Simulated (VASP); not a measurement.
# GaN: single point with PBEsol+D3(BJ)

GaN, a slab with vacuum:

```
Ga N
1.0
     3.12363    0.00000    0.00000
    -1.56182    2.70514    0.00000
     0.00000    0.00000   21.34000
Ga N
1 1
Cartesian
  0.0000 1.8034 13.6810
  0.0000 0.0000 13.7150
```

The cell was built by a generator and needn't be a form met in nature.

```
Program             : VASP 6.6.1
Task                : single point
Functional          : PBEsol
Dispersion          : D3(BJ)
Potentials or basis : VASP PAW PBE potentials, release 64 (Ga_d, N)
Cutoff              : 520 eV
k mesh              : 12 × 12 × 1
Occupations         : gaussian, width 0.04 eV
Spin                : no spin polarisation
```

The largest force is 0.115 eV/Å, the band gap on the k mesh is 2.64 eV, indirect (least direct gap 2.74 eV) and the dispersion energy per atom is -0.068 eV.

Forces in eV/Å, atoms in the order of the input:
```
Ga   0.000  0.000  0.115
N    0.000  0.000 -0.115
```

Levels at points of the mesh, in eV from the valence-band top:
```csv
k point,band 5,band 6,band 7,band 8,band 9,band 10,band 11,band 12,band 13,band 14
"(0.00, 0.00, 0.00)",-12.89,-12.26,-2.87,-0.10,-0.10,2.64,4.92,5.29,5.79,6.11
"(0.50, 0.00, 0.00)",-12.86,-11.06,-6.32,-2.13,-0.38,4.89,5.79,8.63,9.58,9.94
```

Run time: 66 s on 1 thread of Intel(R) Xeon(R) 6975P-C (Granite Rapids), on a shared host, peak memory 0.29 GiB.

Caveat: the PAW data sets were made with another functional, which shifts forces and pressure a little.
